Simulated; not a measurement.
**Single run: SrVO₃**

Run with:

```bash
dft run input.yaml --threads 1 --pin off --max-ram 2560MiB --backend cpu --events-out ev --progress --plain --runs-dir out
```

The input file (plane waves):

```yaml
crystal:
  lattice:
    - [3.96964476, 0.0, 0.0]
    - [0.0, 3.96964476, 0.0]
    - [0.0, 0.0, 3.96964476]
  atoms:
    - { symbol: V, position: [0.0, 0.0, 0.0], spin: 0.9 }
    - { symbol: O, position: [0.5, 0.0, 0.0] }
    - { symbol: O, position: [0.0, 0.5, 0.0] }
    - { symbol: O, position: [0.0, 0.0, 0.5] }
    - { symbol: Sr, position: [0.5, 0.5, 0.5] }
kpoints:
  mp_grid: { grid: [5, 5, 5], shift: [0, 0, 0] }
magnetization:
  spin_polarized: true
scf:
  occupations: { method: fermi_dirac }
  max_iter: 3
hamiltonian:
  pseudopotentials: { kind: paw }
  xc: pbe
  hubbard:
    projectors: all-electron-ortho-atomic
    sites: [{ species: V, l: d, u_eff: 3.88 }]
basis:
  ecutwfc: 420
output:
  forces: true
  stress: true
  eigenvalues: true
```

Origin of the cell: a known structure type with other elements, at an estimated volume, so it need not be a known compound.

The smearing width isn't typed, so it takes its default of 0.1 eV.

Output (shortened):

```
V: projections on atomic orbitals take those of the free atom [Ne] 3s2 3p6 3d3 4s2, of charge +0.00 (hamiltonian.pseudopotentials.projection_atoms); the dataset's partial waves leave at most […]
O: projections on atomic orbitals take those of the free atom [He] 2s2 2p4, of charge +0.00 (hamiltonian.pseudopotentials.projection_atoms); the dataset's partial waves leave at most 1.9e-8 o […]
Sr: projections on atomic orbitals take those of the free atom [Ar 3d10] 4s2 4p6 5s2, of charge +0.00 (hamiltonian.pseudopotentials.projection_atoms); the dataset's partial waves leave at mos […]
Pseudopotentials: kind: paw
Pseudopotential: V, paw, valence charge 13, recommended cutoff 420 eV (normal), V.paw
Pseudopotential: O, paw, valence charge 6, recommended cutoff 420 eV (normal), O.paw
Pseudopotential: Sr, paw, valence charge 10, recommended cutoff 420 eV (normal), Sr.paw
Functional definition: PBE
  exchange = pbe_x(kappa = kappa, mu = beta*pi^2/3)
  correlation = pbe_c(beta = beta)
Crystal: 5 atoms, lattice volume = 62.554 Å³
Basis set: ecut = 420 eV, 1237 PW (Γ), exchange–correlation on 54×54×54 points (8 copies of the dense FFT grid, shifted against one another)
[… 12 lines left out …]
Initial density: superposition of atomic densities (chi_scale 0.1, normalization cell, long waves kept (reshape's long-wave potential 0.00 eV rms))
Starting moments: Σ|m| = 0.9 μB on 1 of 5 sites
Functional: x = pbe(κ = 0.804, μ = 0.219515), c = pbe(β = 0.066725)
SCF iter   1: F=—  HF=-8161.218259 eV  Δρ=3.01e-2  dr2=1.88e0  dr2_m=5.95e-2  M=0.984 μB ∫|m|=1.207 μB
SCF iter   2: F=—  HF=-8161.129318 eV  Δρ=1.80e-2  dr2=7.45e-1  dr2_m=1.31e-2  M=1.000 μB ∫|m|=1.399 μB
SCF iter   3: F=—  HF=-8161.088015 eV  Δρ=8.28e-3  dr2=1.47e-1  dr2_m=4.48e-3  M=1.000 μB ∫|m|=1.513 μB
Error: did not converge after 3 iterations: dr2 = 1.47e-1 (threshold 1.00e-7), under the density mixer `msr1`, which `scf.mixing.algorithm: auto` chose by the deck's other keys (type `scf.mixing.algorithm: msr1` to keep it); […]
Occupation matrices written to <dir>
```

Problem. What went wrong?

Solution. It holds too few SCF iterations: `scf.max_iter` typed as 3. The calculation stopped without meeting its thresholds.

Time: 2.5 s of wall time on 1 CPU thread(s) of a shared host, from the program's own first density.
